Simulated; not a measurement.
Elements on the sites of an ideal wurtzite lattice, at a guessed lattice constant:

```yaml
crystal:
  lattice:
    - [0.00000, 0.00000, -5.09251]
    - [3.14352, 5.44475, 0.00000]
    - [3.14352, -5.44475, 0.00000]
  atoms:
    - { symbol: N, position: [0.62200, 0.16667, 0.33333] }
    - { symbol: N, position: [0.62200, 0.16667, 0.83333] }
    - { symbol: N, position: [0.62200, 0.66667, 0.33333] }
    - { symbol: N, position: [0.62200, 0.66667, 0.83333] }
    - { symbol: N, position: [0.12200, 0.33333, 0.66667] }
    - { symbol: N, position: [0.12200, 0.33333, 0.16667] }
    - { symbol: N, position: [0.12200, 0.83333, 0.66667] }
    - { symbol: N, position: [0.12200, 0.83333, 0.16667] }
    - { symbol: Al, position: [0.00000, 0.16667, 0.33333] }
    - { symbol: Al, position: [0.00000, 0.66667, 0.33333] }
    - { symbol: Al, position: [0.00000, 0.66667, 0.83333] }
    - { symbol: Al, position: [0.50000, 0.83333, 0.16667] }
    - { symbol: Ga, position: [0.00000, 0.16667, 0.83333] }
    - { symbol: Ga, position: [0.50000, 0.33333, 0.66667] }
    - { symbol: Ga, position: [0.50000, 0.33333, 0.16667] }
    - { symbol: Ga, position: [0.50000, 0.83333, 0.66667] }
```

Cell and atoms were relaxed without symmetry on coarser meshes and computed once more. The calculation used an electronic-structure code, DFT PBE, scalar-relativistic, plane waves, PAW.

Cutoff 420 eV; k points 4×4×4 on the computed 16-atom cell (Γ-centred); Gaussian smearing, width 0.02 eV; no spin polarisation.

The relaxation ran on 2×2×2 (shifted) k points with a smearing of 0.1 eV, from sites shaken by 0.02 Å.

Problem. What does the relaxation give?

Solution. A volume of 11.19 Å³/atom and a gap on the mesh of 2.77 eV. It lies 0.90 eV/atom below the elements' standard states (static lattices, no corrections for gases). The atoms leave their sites by 0.04 Å (root mean square) and 0.06 Å at most, and the cell stretches by up to 0.2 % at fixed volume.

```xyz
16
Lattice="-0.0001 0.0004 -5.1367 3.1780 5.4833 -0.0003 3.1777 -5.4832 0.0004" Properties=species:S:1:pos:R:3 pbc="T T T"
N     1.5497   -0.9361   -3.2283
N     3.1784   -3.6538   -3.1757
N     3.1786    1.8775   -3.2290
N     4.8073   -0.9361   -3.2283
N     3.1785   -1.7705   -0.5915
N     1.6296    0.8990   -0.5917
N     4.7275    0.8990   -0.5918
N     3.1786    3.6640   -0.6438
Al    1.5784   -0.9148   -0.0050
Al    3.1786    1.8447   -0.0055
Al    4.7785   -0.9147   -0.0050
Al    3.1786    3.6612   -2.5709
Ga    3.1784   -3.6491   -0.0007
Ga    3.1786   -1.8092   -2.5667
Ga    1.6021    0.9115   -2.5671
Ga    4.7550    0.9115   -2.5670
```

The final mesh leaves forces up to 0.04 eV/Å and stresses up to 0.5 GPa: the relaxation ran on a coarser mesh, so the cell's shape, its bonds and its energy belong partly to that mesh.

Cost: 2 runs of about 1.1 core-minutes in all (earlier runs that led there not counted), on Intel Xeon 6975P-C (Granite Rapids) (shared hosts).